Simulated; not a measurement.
Structure: InGa3N4 as one 8-atom ordering (Cm) on the zincblende lattice, at its r2SCAN minimum. It is monoclinic, Cm (No. 8); conventional cell a = 10.843 Å, b = 3.260 Å, c = 5.677 Å, β = 99.9°, 12.35 Å³ an atom. Ga has 4 N at 1.94–2.00 Å; Ga has 4 N at 1.93–1.99 Å; Ga has 4 N at 1.92–1.97 Å; In has 4 N at 2.11–2.15 Å; N has 3 Ga at 1.98–1.99 Å and 1 In at 2.15 Å; N has 4 Ga at 1.97–2.00 Å; N has 3 Ga at 1.94–1.95 Å and 1 In at 2.12 Å; N has 2 Ga at 1.92–1.93 Å and 2 In at 2.11 Å.

```
Ga In N
1.0
     5.42138   -1.62977    0.00476
     5.42138    1.62977    0.00476
    -0.98080    0.00000    5.59175
Ga In N
3 1 4
Cartesian
  -0.0363 0.0000 -0.0437
  4.9540 0.0000 2.8400
  1.9907 0.0000 4.1939
  7.8765 0.0000 1.3994
  5.7566 0.0000 1.0243
  0.0484 0.0000 3.8566
  7.9282 0.0000 5.1357
  3.0428 0.0000 2.5937
```

The questions ask for values computed with a PAW code on this geometry. (Calculated; non-magnetic; the phase may be known or hypothetical.)

Given (8×8×6 mesh): With PBE the gap is 0.87 eV and direct, at Γ.

Question: How does the gap change from PBE to PBE+SOC (8×8×6)?

Answer: With PBE+SOC the gap is 0.87 eV and direct, at Γ. The gap differs by 0.00 eV from PBE's.

Question: Estimate the gap with r2SCAN on 8×8×6.

Answer: With r2SCAN the gap is 1.22 eV and direct, at Γ. The gap differs by +0.35 eV from PBE's.

Question: How does the gap change from PBE to HSE06 (6×6×4)?

Answer: The HSE06 gap is direct at Γ: 2.00 eV. The gap differs by +1.13 eV from PBE's.

Question: How does the gap change from PBE to PBE0 (6×6×4)?

Answer: With PBE0 the gap is 2.66 eV and direct, at Γ. The gap differs by +1.79 eV from PBE's.

Question: Roughly how does the cost of the PBE0 run (6×6×4) compare with r2SCAN's (8×8×6)?

Answer: About 9 times as much (19 core-minutes against 2.2 core-minutes, on 4 threads of Arm Neoverse V2, on a shared host).

Only the levels marked +SOC include spin-orbit coupling.

The meshes of the hybrids are coarse, so their gaps aren't converged to the digits shown.
